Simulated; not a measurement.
# Structural relaxation of AlN(10-10)/Si(110) interface (282 atoms), part 2 of 2

How does AlN(10-10)/Si(110) interface (282 atoms) relax, and what do bonds, charges and levels look like afterwards?

Kohn-Sham DFT, PBE, PAW (set soft_2), plane waves.

The cell: 96 Al, 96 N and 90 Si. The host structure and its lattice constant were typed by rule, without a check against the phase diagram. The main run has no spin polarisation. The Brillouin zone is sampled at Γ only, in a cell whose shortest periodic width is 11 Å.

So far. Step 3 (Relaxation): The relaxation changed the energy by -85.0 meV/atom, and atoms moved by 0.37 Å r.m.s., 1.7 Å at most.

## 4. Distances and neighbours after relaxation

Bonds before and after, by the cutoffs listed below:

| pair | bonds before | bonds after | mean before (Å) | mean after (Å) | spread before (Å) | spread after (Å) |
| --- | --- | --- | --- | --- | --- | --- |
| Al-N | 360 | 360 | 1.900 | 1.898 | 0.032 | 0.046 |

Normalised to the volume that the atoms fill. Pair distribution functions g(r), in bins of 0.2 Å:

| r (Å) | total | Al-Al | Al-N | Al-Si | N-N | N-Si | Si-Si |
| --- | --- | --- | --- | --- | --- | --- | --- |
| 1.70 | 0.19 | 0.00 | 0.77 | 0.00 | 0.00 | 0.06 | 0.00 |
| 1.90 | 3.88 | 0.00 | 16.30 | 0.00 | 0.00 | 0.42 | 0.00 |
| 2.10 | 0.03 | 0.00 | 0.12 | 0.00 | 0.00 | 0.00 | 0.00 |
| 2.30 | 0.91 | 0.00 | 0.00 | 0.00 | 0.00 | 0.00 | 8.98 |
| 2.50 | 0.30 | 0.00 | 0.03 | 0.23 | 0.00 | 0.00 | 2.41 |
| 2.70 | 0.06 | 0.00 | 0.02 | 0.08 | 0.00 | 0.02 | 0.27 |
| 2.90 | 0.74 | 3.68 | 0.12 | 0.39 | 1.45 | 0.02 | 0.28 |
| 3.10 | 3.75 | 13.28 | 1.34 | 0.10 | 15.75 | 0.15 | 0.21 |
| 3.30 | 0.48 | 1.21 | 0.47 | 0.14 | 0.82 | 0.25 | 0.46 |
| 3.50 | 0.71 | 0.00 | 2.15 | 0.14 | 0.00 | 0.21 | 1.26 |
| 3.70 | 1.83 | 0.00 | 6.13 | 0.11 | 0.00 | 0.19 | 3.44 |
| 3.90 | 0.63 | 0.00 | 0.41 | 0.10 | 0.00 | 0.24 | 4.50 |
| 4.10 | 0.42 | 0.29 | 0.15 | 0.20 | 0.14 | 0.14 | 2.56 |
| 4.30 | 1.21 | 2.09 | 2.13 | 0.21 | 1.85 | 0.18 | 1.68 |
| 4.50 | 1.22 | 1.50 | 2.09 | 0.22 | 1.85 | 0.16 | 2.55 |
| 4.70 | 0.77 | 0.05 | 2.10 | 0.24 | 0.05 | 0.23 | 1.66 |
| 4.90 | 1.15 | 1.06 | 3.03 | 0.19 | 1.13 | 0.23 | 0.96 |
| 5.10 | 0.27 | 0.54 | 0.02 | 0.26 | 0.28 | 0.17 | 0.79 |
| 5.30 | 0.93 | 3.25 | 0.02 | 0.29 | 3.00 | 0.25 | 0.82 |
| 5.50 | 1.28 | 3.75 | 0.59 | 0.30 | 4.16 | 0.25 | 1.08 |
| 5.70 | 1.07 | 1.69 | 1.93 | 0.23 | 1.51 | 0.27 | 1.44 |
| 5.90 | 1.34 | 2.40 | 1.88 | 0.21 | 2.62 | 0.32 | 2.07 |
| 6.10 | 0.72 | 1.08 | 0.87 | 0.34 | 0.90 | 0.36 | 1.38 |
| 6.30 | 0.99 | 1.33 | 1.77 | 0.30 | 1.48 | 0.31 | 1.21 |
| 6.50 | 0.90 | 0.06 | 2.60 | 0.27 | 0.02 | 0.28 | 1.60 |
| 6.70 | 0.93 | 0.34 | 2.10 | 0.32 | 0.17 | 0.34 | 2.37 |
| 6.90 | 0.82 | 1.01 | 1.03 | 0.32 | 1.05 | 0.35 | 1.90 |
| 7.10 | 0.87 | 1.44 | 0.99 | 0.38 | 1.44 | 0.31 | 1.52 |

Bonds by pair of elements; cutoffs follow the first minimum of g(r), held within bounds set by covalent radii, and pairs that aren't listed don't count as bonded:

| pair A-B | cutoff (Å) | bonds | mean length (Å) | spread (Å) | shortest (Å) | B about A | A about B |
| --- | --- | --- | --- | --- | --- | --- | --- |
| Al-N | 2.33 | 360 | 1.90 | 0.046 | 1.77 | 3.75 | 3.75 |
| Si-Si | 2.51 | 159 | 2.37 | 0.046 | 2.27 | 3.53 | 3.53 |

The cutoff for Si-Si falls short of the minimum of g(r), so counts run low and odd coordinations can be artefacts.

How many atoms have how many bonded neighbours:

| element | mean | 2 | 3 | 4 |
| --- | --- | --- | --- | --- |
| Al | 3.75 | 0 | 24 | 72 |
| N | 3.75 | 0 | 24 | 72 |
| Si | 3.53 | 5 | 32 | 53 |

Bond angles, per cent of each kind in bins of 5°:

| angle (°) | N-Al-N | Al-N-Al | Si-Si-Si |
| --- | --- | --- | --- |
| 55–60 | 0.0 | 0.0 | 0.5 |
| 60–65 | 0.0 | 0.0 | 0.5 |
| 65–70 | 0.0 | 0.0 | 1.2 |
| 70–75 | 0.0 | 0.0 | 0.2 |
| 75–80 | 0.0 | 0.0 | 1.4 |
| 80–85 | 0.0 | 0.0 | 0.5 |
| 85–90 | 0.0 | 0.0 | 1.2 |
| 90–95 | 0.4 | 0.0 | 3.6 |
| 95–100 | 0.2 | 1.0 | 5.5 |
| 100–105 | 9.3 | 17.5 | 14.1 |
| 105–110 | 41.9 | 34.5 | 23.9 |
| 110–115 | 38.9 | 36.7 | 23.9 |
| 115–120 | 8.9 | 9.7 | 12.4 |
| 120–125 | 0.4 | 0.4 | 6.2 |
| 125–130 | 0.0 | 0.2 | 3.1 |
| 130–135 | 0.0 | 0.0 | 0.7 |
| 135–140 | 0.0 | 0.0 | 0.5 |
| 140–145 | 0.0 | 0.0 | 0.5 |
| 145–150 | 0.0 | 0.0 | 0.2 |

Bond angles (no mean is given where the spread exceeds 20°):

| angle | count | mean (°) | spread (°) |
| --- | --- | --- | --- |
| N-Al-N | 504 | 110 | 3.9 |
| Al-N-Al | 504 | 109 | 4.3 |
| Si-Si-Si | 419 | 108 | 11.9 |

Bond length by coordination (bonds to H left out):

| element | coordination | atoms | mean bond length (Å) |
| --- | --- | --- | --- |
| Al | 3 | 24 | 1.88 |
| Al | 4 | 72 | 1.90 |
| N | 3 | 24 | 1.87 |
| N | 4 | 72 | 1.91 |
| Si | 2 | 5 | 2.36 |
| Si | 3 | 32 | 2.36 |
| Si | 4 | 53 | 2.37 |

The N-Al-N angle averages 110° with a spread of 4°. Bonds at N atoms with 3 neighbours average 1.87 Å, against 1.91 Å at those with 4.

## 5. Single point at the relaxed geometry

The electronic structure is read at the final geometry, in a run of its own.

File input.yaml:

```yaml
crystal:
  lattice:
    - [16.7395, 0.0, 0.0]
    - [-2.64308, 11.21362, 0.0]
    - [0.0, 0.0, 30.8953]
  atoms:
    - { symbol: Al, position: [0.67204, 0.17727, 0.2038] }
    - { symbol: "N", position: [0.73219, 0.07358, 0.22462] }
    - { symbol: Al, position: [0.6668, 0.91433, 0.22142] }
    - { symbol: "N", position: [0.56549, 0.90876, 0.19645] }
    - { symbol: Al, position: [0.75143, 0.12593, 0.28469] }
    - { symbol: "N", position: [0.64895, 0.11755, 0.3127] }
    - { symbol: Al, position: [0.58381, 0.95739, 0.31095] }
    - { symbol: "N", position: [0.64969, 0.86804, 0.28275] }
    - { symbol: Al, position: [0.66703, 0.16618, 0.37166] }
    - { symbol: "N", position: [0.73181, 0.07434, 0.4007] }
    - { symbol: Al, position: [0.66616, 0.9155, 0.39935] }
    - { symbol: "N", position: [0.5658, 0.91027, 0.3698] }
    - { symbol: Al, position: [0.74863, 0.11863, 0.45917] }
    - { symbol: "N", position: [0.64505, 0.10302, 0.49177] }
    - { symbol: Al, position: [0.56806, 0.93547, 0.48916] }
    - { symbol: "N", position: [0.64766, 0.86845, 0.45814] }
    - { symbol: Al, position: [0.67289, 0.67701, 0.203] }
    - { symbol: "N", position: [0.73281, 0.57304, 0.22393] }
    - { symbol: Al, position: [0.66662, 0.414, 0.2214] }
    - { symbol: "N", position: [0.56532, 0.40782, 0.19634] }
    - { symbol: Al, position: [0.7526, 0.6253, 0.28382] }
    - { symbol: "N", position: [0.65044, 0.61666, 0.31115] }
    - { symbol: Al, position: [0.58457, 0.45676, 0.31136] }
    - { symbol: "N", position: [0.64964, 0.3675, 0.28275] }
    - { symbol: Al, position: [0.66924, 0.66435, 0.36969] }
    - { symbol: "N", position: [0.73239, 0.57231, 0.40038] }
    - { symbol: Al, position: [0.66678, 0.41094, 0.40067] }
    - { symbol: "N", position: [0.56738, 0.40792, 0.37038] }
    - { symbol: Al, position: [0.74987, 0.6236, 0.45777] }
    - { symbol: "N", position: [0.64758, 0.6208, 0.48598] }
    - { symbol: Al, position: [0.58664, 0.45736, 0.48979] }
    - { symbol: "N", position: [0.64982, 0.36021, 0.46019] }
    [... 244 atom lines left out ...]
    - { symbol: Si, position: [0.36521, 0.31198, 0.68389] }
    - { symbol: Si, position: [0.11585, 0.06209, 0.67703] }
    - { symbol: Si, position: [0.17468, 0.0793, 0.74606] }
    - { symbol: Si, position: [0.26241, 0.27523, 0.74299] }
    - { symbol: Si, position: [0.38365, 0.32455, 0.78245] }
    - { symbol: Si, position: [0.0374, 0.02705, 0.77847] }
kpoints:
  mp_grid: { grid: [1, 1, 1] }
hamiltonian:
  xc: pbe
scf:
  occupations: { method: gaussian, width: 0.05 }
output:
  forces: true
  populations: true
  dos:
    method: { smearing: { sigma: 0.15 } }
    de: 0.1
    projected: { site_lists: { Al: [Al], "N": ["N"], Si: [Si] } }
  eigenvalues: true
  write_density: true
  write_potential: true
  volumetric_format: npy
  elf: true
```

Command:

```bash
$ dft run input.yaml --threads 4 --pin off --max-ram 15872MiB --backend cpu --events-out ev --progress --plain --runs-dir out
```

Numbers of over 12 decimals in the logs are rounded to 6 here.

The log of the run:

```text
[...]
Crystal: 282 atoms, lattice volume = 5799.369 Å³
Basis set: ecut = 420 eV, 113373 PW (Γ), exchange–correlation on 240×160×432 points (8 copies of the dense FFT grid, shifted against one another)
Bands: 846, of which v1, the nominal top of the filled ones, is band 564 counted from 1 (563 counted from 0)
Symmetry: 1 space group operations
[...]
k-points: 1
[...]
SCF iter   1: F=—  HF=-145878.144653 eV  |F-HF|=—  |Δ(HF+E_count)|=         —  Δρ=3.15e-3  dr2=3.43e0  ethr=1.77e-3  ⟨swp⟩=8.0  Hψ=4694  notcnv=0  defer=226
[...]
SCF iter  13: F=-145877.546208 eV  HF=-145877.546208 eV  |F-HF|=1.15e-8  |Δ(HF+E_count)|=   1.42e-7  Δρ=8.53e-7  dr2=8.75e-8  ethr=8.87e-12  ⟨swp⟩=33.0  Hψ=10195  notcnv=0
SCF 1 converged in 13 iterations: F = -145877.546208 eV  dr2 = 8.75e-8
[...]
WARN: The output density's exchange-correlation potential varies sharply where the density is thin. Do not read a vacuum level from v_tot or v_xc, or from such a field of the output density. On a cell that repeats whose density bears no net charge and no dipole along the vacuum's axis use v_es (v_loc + v_h of the components); [...]
SCF converged after 13 iterations
Free energy (F): -145877.546208 eV
[...]
Internal energy: -145877.546208 eV  (E = F + TS)
E sigma→0 (E₀):  -145877.546208 eV
Entropy (-TS):   -0.000000 eV (-0.000 meV/atom)
Fermi energy:    3.775066 eV
[...]
--- Forces (eV/Å), atoms counted from 1 ---
  atom   1  Al     0.00056089     0.00199064    -0.00079974
  atom   2  N      0.00065973     0.00043698     0.00034246
  atom   3  Al    -0.00067687     0.00037661    -0.00007427
  atom   4  N     -0.00104732    -0.00023546    -0.00009042
  atom   5  Al     0.00103050     0.00090438     0.00115261
  atom   6  N     -0.00196218    -0.00110508     0.00104398
  atom   7  Al    -0.00226275     0.00051173     0.00090275
  atom   8  N      0.00076570    -0.00271277    -0.00212974
  atom   9  Al     0.00472240     0.00990364    -0.00386729
  atom  10  N      0.00416914    -0.01082452     0.00178114
  atom  11  Al    -0.00239268     0.01049178     0.00372612
  atom  12  N     -0.00223599    -0.00294131    -0.00434074
  atom  13  Al    -0.01756823     0.01498478     0.00090634
  atom  14  N      0.01769194     0.03877899     0.04254840
[...]
atom 281  Si    -0.00545129     0.02319228     0.00459536
  atom 282  Si     0.00144202     0.03576816    -0.05818963
  max |Σ_I F_I| component: 4.64e-5 eV/Å
--- Band table (eV) ---
[...]
--- Löwdin populations: 282 sites ---
  site symbol       q [e]
     0     Al      1.8257
     1      N      6.0408
     2     Al      1.9037
[...]
281     Si      3.8989
  spilling = 0.009934 (of n_electrons = 1128.000000)
```

The job ended after 7 min (4 threads of Arm Neoverse V2, shared host; peak memory 9.6 GiB; 28 min of CPU time).

The program notes that the exchange-correlation potential is rough where the density is thin.

Numbers from this run:

| Property | Result |
| --- | --- |
| free energy | -145877.5462 eV |
| free energy per atom | -517.2963 eV/atom |
| SCF cycles | 13 |
| r.m.s. force component | 0.01182 eV/Å |
| longest force | 0.09808 eV/Å |
| Fermi energy | 3.775 eV |
| gap (highest filled to lowest empty level) | 0.3609 eV |
| spilling of the projection | 0.009934 |

Löwdin charges by element (they lack the spilled electrons, 0.040 e an atom on average):

| element | coordination | atoms | mean charge (e) | spread | least | most |
| --- | --- | --- | --- | --- | --- | --- |
| Al | all | 96 | 1.08 | 0.0699 | 0.879 | 1.18 |
| N | all | 96 | -1.02 | 0.0296 | -1.05 | -0.926 |
| Si | all | 90 | 0.0675 | 0.126 | -0.199 | 0.455 |

By region:

| region | atoms | mean length of the force (eV/Å) |
| --- | --- | --- |
| AlN | 192 | 0.008 |
| Si | 90 | 0.025 |

States in the cell by windows of 1 eV, zero at the Fermi level; the larger projections on atomic orbitals stand beside the total:

| from (eV) | to (eV) | total | N p | Si p | Al p | Si s | Al s | N s |
| --- | --- | --- | --- | --- | --- | --- | --- | --- |
| -18 | -17 | 3.5 | 0.0 | 0.1 | 0.4 | 0.1 | 1.1 | 1.8 |
| -17 | -16 | 37.7 | 0.4 | 0.8 | 9.4 | 0.6 | 6.1 | 20.3 |
| -16 | -15 | 78.1 | 0.6 | 0.5 | 20.7 | 0.4 | 6.3 | 49.4 |
| -15 | -14 | 61.9 | 0.5 | 0.0 | 15.3 | 0.0 | 2.9 | 42.9 |
| -14 | -13 | 10.8 | 0.1 | 0.0 | 2.7 | 0.0 | 0.5 | 7.4 |
| -13 | -12 | 1.7 | 0.0 | 0.2 | 0.0 | 1.5 | 0.0 | 0.0 |
| -12 | -11 | 10.1 | 0.1 | 2.3 | 0.1 | 7.4 | 0.0 | 0.1 |
| -11 | -10 | 23.4 | 0.4 | 6.7 | 0.4 | 15.4 | 0.1 | 0.2 |
| -10 | -9 | 27.9 | 0.9 | 8.1 | 0.6 | 17.8 | 0.2 | 0.3 |
| -9 | -8 | 27.8 | 2.8 | 8.0 | 1.0 | 14.9 | 0.7 | 0.2 |
| -8 | -7 | 84.3 | 39.8 | 9.9 | 11.1 | 11.1 | 10.1 | 1.8 |
| -7 | -6 | 115.0 | 56.0 | 16.0 | 13.0 | 13.1 | 11.7 | 4.3 |
| -6 | -5 | 95.0 | 49.8 | 14.8 | 11.4 | 9.3 | 6.0 | 2.8 |
| -5 | -4 | 136.6 | 81.8 | 23.7 | 16.2 | 6.2 | 5.0 | 2.2 |
| -4 | -3 | 170.3 | 111.1 | 33.6 | 15.6 | 3.8 | 2.9 | 1.2 |
| -3 | -2 | 133.1 | 71.6 | 47.7 | 7.0 | 3.5 | 0.8 | 0.4 |
| -2 | -1 | 76.4 | 24.0 | 44.0 | 3.1 | 2.8 | 0.5 | 0.6 |
| -1 | 0 | 34.4 | 2.4 | 26.4 | 1.1 | 3.0 | 0.3 | 0.2 |
| 0 | 1 | 23.9 | 0.8 | 14.3 | 1.5 | 4.0 | 0.9 | 0.5 |
| 1 | 2 | 62.1 | 3.3 | 27.2 | 9.2 | 10.6 | 3.3 | 2.0 |
| 2 | 3 | 76.8 | 2.7 | 35.4 | 11.8 | 10.6 | 3.1 | 2.4 |
| 3 | 4 | 119.0 | 8.7 | 34.8 | 30.8 | 7.3 | 5.4 | 9.3 |
| 4 | 5 | 135.5 | 10.7 | 29.7 | 36.6 | 5.7 | 6.2 | 10.6 |

The levels nearest the highest filled one (over half full), pooled over k-points and spins:

| level less the highest filled one (eV) | occupation |
| --- | --- |
| -0.288 | 2 |
| -0.259 | 2 |
| -0.108 | 2 |
| -0.0943 | 2 |
| -0.0012 | 2 |
| 0 | 2 |
| 0.361 | 0 |
| 0.453 | 0 |
| 0.638 | 0 |
| 0.675 | 0 |
| 0.766 | 0 |
| 0.856 | 0 |

Planar average of the electrostatic potential energy along the normal, with the Fermi level as zero, after a running mean with a triangular window 4 Å wide at its base:

| height (Å) | potential energy (eV) |
| --- | --- |
| 0.0 | 4.23 |
| 0.9 | 4.16 |
| 1.7 | 4.09 |
| 2.6 | 4.01 |
| 3.6 | 3.71 |
| 4.4 | 2.18 |
| 5.3 | -1.30 |
| 6.2 | -4.88 |
| 7.0 | -6.05 |
| 7.9 | -5.71 |
| 8.7 | -6.00 |
| 9.7 | -5.99 |
| 10.6 | -5.62 |
| 11.4 | -6.02 |
| 12.3 | -6.05 |
| 13.2 | -5.64 |
| 14.0 | -5.97 |
| 14.9 | -5.95 |
| 15.9 | -5.02 |
| 16.7 | -4.61 |
| 17.6 | -4.89 |
| 18.5 | -5.03 |
| 19.3 | -5.07 |
| 20.2 | -4.94 |
| 21.0 | -4.87 |
| 22.0 | -5.11 |
| 22.9 | -5.79 |
| 23.7 | -5.55 |
| 24.6 | -3.67 |
| 25.5 | -0.40 |
| 26.3 | 2.49 |
| 27.2 | 4.04 |
| 28.2 | 4.40 |
| 29.0 | 4.37 |
| 29.9 | 4.31 |
| 30.8 | 4.24 |

ELF in the ca plane at fractional y = 0.079, with atoms of N and Al and Si within 0.2 Å of it. It is the smooth field of the valence electrons, not physical close to the nuclei.

Values, 13 rows by 16 columns, each cell a mean:
```
0.03 0.13 0.26 0.34 0.22 0.20 0.13 0.15 0.37 0.28 0.24 0.16 0.06 0.10 0.37 0.69
0.08 0.23 0.25 0.43 0.22 0.50 0.53 0.16 0.42 0.32 0.27 0.53 0.34 0.51 0.61 0.72
0.05 0.23 0.42 0.53 0.29 0.69 0.70 0.27 0.54 0.38 0.42 0.71 0.47 0.45 0.42 0.21
0.01 0.20 0.71 0.66 0.45 0.33 0.31 0.35 0.68 0.71 0.23 0.40 0.46 0.72 0.32 0.28
0.01 0.09 0.29 0.28 0.17 0.70 0.72 0.25 0.34 0.16 0.43 0.70 0.60 0.60 0.77 0.61
0.01 0.05 0.39 0.62 0.18 0.29 0.27 0.15 0.61 0.39 0.18 0.36 0.16 0.23 0.52 0.60
0.03 0.14 0.29 0.33 0.15 0.21 0.17 0.18 0.36 0.20 0.17 0.25 0.14 0.30 0.31 0.35
0.15 0.50 0.59 0.23 0.18 0.24 0.19 0.56 0.42 0.11 0.24 0.30 0.47 0.79 0.61 0.15
0.03 0.19 0.29 0.15 0.71 0.75 0.26 0.32 0.15 0.49 0.74 0.49 0.27 0.37 0.33 0.33
0.22 0.66 0.69 0.46 0.35 0.46 0.36 0.66 0.65 0.29 0.56 0.36 0.44 0.27 0.35 0.64
0.15 0.47 0.62 0.39 0.49 0.63 0.29 0.56 0.53 0.31 0.58 0.36 0.81 0.63 0.83 0.52
0.07 0.26 0.39 0.23 0.54 0.64 0.18 0.29 0.23 0.40 0.72 0.33 0.36 0.46 0.49 0.29
0.26 0.67 0.64 0.33 0.10 0.14 0.16 0.59 0.42 0.07 0.15 0.12 0.15 0.30 0.24 0.10
```
Columns run along c (16.0 Å, from fractional 0.12 to 0.64 of the cell), rows up along a (16.7 Å). Atoms in or near the plane, at fractional coordinates: N at (0.22, 0.73), N at (0.40, 0.73), Al at (0.22, 0.33), N at (0.20, 0.23), Al at (0.40, 0.33), N at (0.37, 0.23), Al at (0.20, 0.84), Al at (0.37, 0.83), Si at (0.55, 0.81), Si at (0.61, 0.60), Si at (0.56, 0.14), Si at (0.62, 0.21).

Electrostatic potential energy in the ca plane at fractional y = 0.079, with atoms of N and Al and Si within 0.2 Å of it. With pseudopotentials it is smooth inside the atoms' cores, unlike the true potential.

Ten even steps from '0' (-19 eV) to '9' (8 eV), each cell a mean:
```
9999999999999998766678874346788766678886433578
9999999999999998888888731322588888888873232268
9999999999999987643457763334788643467886333578
9999999999999875125315788773246235315888877436
9999999999999886312247876651147423237887655335
9999999999999988876202652223688877411363222477
9999999999999999885000563224788888200063222478
9999999999999988776667887764368765667888766334
9999999999999988776778898860017765578999884000
9999999999999999888888988887788888888898888667
9999999999999999987656888888888888765788888889
9999999999999999886445788888888887544578888999
9999999999999999988767888864457888766788988778
9999999999999999998888888522324788888888863335
9999999999999999986445788743336887544578864335
9999999999999999852452374237888874244247335888
9999999999999999963332573115678885233255001778
9999999999999999511378888632325631267788763323
9999999999999999100188998742236400068899862222
9999999999999999976657886357788876666788666657
9999999999999999987556771006999988766785004888
9999999999999999988888887678888988888888667888
9999999999999999754578888888888765678888888888
9999999999999998633357888888888643468888888889
```
Columns run along c (16.0 Å, from fractional 0.00 to 0.52 of the cell; values clipped at the 3rd and 97th percentile), rows up along a (16.7 Å). Atoms in or near the plane, at fractional coordinates: N at (0.22, 0.73), N at (0.40, 0.73), Al at (0.22, 0.33), N at (0.20, 0.23), Al at (0.40, 0.33), N at (0.37, 0.23), Al at (0.20, 0.84), Al at (0.37, 0.83).

Mean Löwdin charges: Al +1.08, N -1.02, Si +0.07 e (they miss 0.99 % of the electrons, so they add up to more than the cell's charge). Within 0.4 eV of the Fermi level the largest share is Si p (73 % of the projected weight). The potential slopes across the vacuum by 0.08 eV/Å: the slab bears a dipole, and with periodic images along the normal there is no flat vacuum level to read.

Local excerpt of 15 atoms (numbers count through the whole input) about Si232, which bears the longest force; x, y, z are measured from there.

| atom | x | y | z | distance (Å) | bonds | Löwdin charge (e) | Fx | Fy | Fz (eV/Å) |
| --- | --- | --- | --- | --- | --- | --- | --- | --- | --- |
| Si232 | 0.00 | 0.00 | 0.00 | 0.00 | 3 | -0.05 | -0.055 | 0.047 | 0.067 |
| Si261 | -1.72 | 1.25 | -0.96 | 2.33 | 3 | 0.14 | 0.011 | -0.010 | 0.044 |
| Si229 | 0.18 | -0.69 | -2.27 | 2.38 | 4 | 0.03 | -0.008 | -0.061 | -0.023 |
| Si231 | 1.95 | 1.44 | -0.51 | 2.48 | 4 | 0.10 | -0.011 | -0.047 | 0.020 |
| Si241 | -0.77 | -2.77 | -1.60 | 3.29 | 3 | 0.11 | 0.056 | 0.049 | 0.030 |
| Si211 | 2.43 | -2.34 | 0.02 | 3.37 | 2 | 0.03 | 0.028 | 0.046 | 0.000 |
| Si230 | 1.32 | 1.83 | -2.75 | 3.56 | 3 | -0.03 | 0.000 | -0.029 | -0.025 |
| Si210 | 2.43 | -1.47 | -2.20 | 3.59 | 4 | 0.04 | 0.044 | -0.036 | 0.014 |
| Si252 | 3.70 | -0.10 | -0.78 | 3.79 | 3 | -0.06 | -0.033 | 0.011 | -0.041 |
| Si202 | -1.43 | 3.49 | -0.57 | 3.82 | 4 | 0.03 | -0.026 | -0.013 | 0.023 |
| Si212 | 0.47 | -4.14 | -0.23 | 4.18 | 3 | 0.07 | -0.039 | 0.002 | -0.022 |
| Si260 | -3.75 | 0.68 | -2.18 | 4.39 | 4 | 0.04 | 0.006 | 0.005 | 0.004 |
| Si199 | -0.34 | 3.51 | -2.67 | 4.42 | 3 | 0.16 | 0.033 | -0.031 | -0.009 |
| Si228 | -1.04 | -0.62 | -4.27 | 4.44 | 4 | 0.05 | -0.023 | 0.009 | -0.080 |
| Si272 | 2.32 | 3.58 | -1.23 | 4.44 | 3 | 0.11 | -0.020 | 0.000 | 0.002 |

The column of bonds counts only the pairs Al-N within 2.33 Å, Si-Si within 2.51 Å; other neighbours, such as metal atoms beside each other in a compound, aren't counted, and periodic images can show an atom twice.

## 6. Summary of results

```yaml
energy_change_in_the_relaxation: -85.01 meV/atom
r_m_s_displacement: 0.3684 Å
largest_displacement: 1.652 Å
free_energy_per_atom: -517.2963 eV/atom
r_m_s_force_component: 0.01182 eV/Å
spacing_of_highest_filled_and_lowest_empty_level: 0.3609 eV
wall_time_of_the_3_dft_runs: 1.8 h
```

Relaxation lowers the energy by 85.0 meV/atom and moves atoms by 0.37 Å r.m.s.; the r.m.s. force component goes from 0.70 to 0.012 eV/Å. The relaxation stopped at its limit, so this isn't yet a minimum. From the first step to the last the energy fell by 23.972 eV, and the largest move was 1.65 Å (Si241). The relaxation was not finished: the largest force component stood at 0.077 eV/Å. The Al-N bonds go from 1.900 Å (spread 0.032) to 1.898 Å (spread 0.046). Between filled and empty levels lie 0.361 eV at Γ alone; the mesh holds the band edges only if they fold onto it, so the gap at this level can be narrower or closed, and states at the surface or the caps may set it.

Caveats: The slab bears a dipole and has periodic images along its normal, so a spurious field crosses the vacuum.

[Logs are printed without paths, hosts, clocks, repeated set-up lines and the standing remarks that a program may print on its own settings, such as how far it seeks lower states.]

[Hosts, paths, dates, database ids (printed as entryN), source tags and the programs' standing remarks are cut or masked in the printed files.]
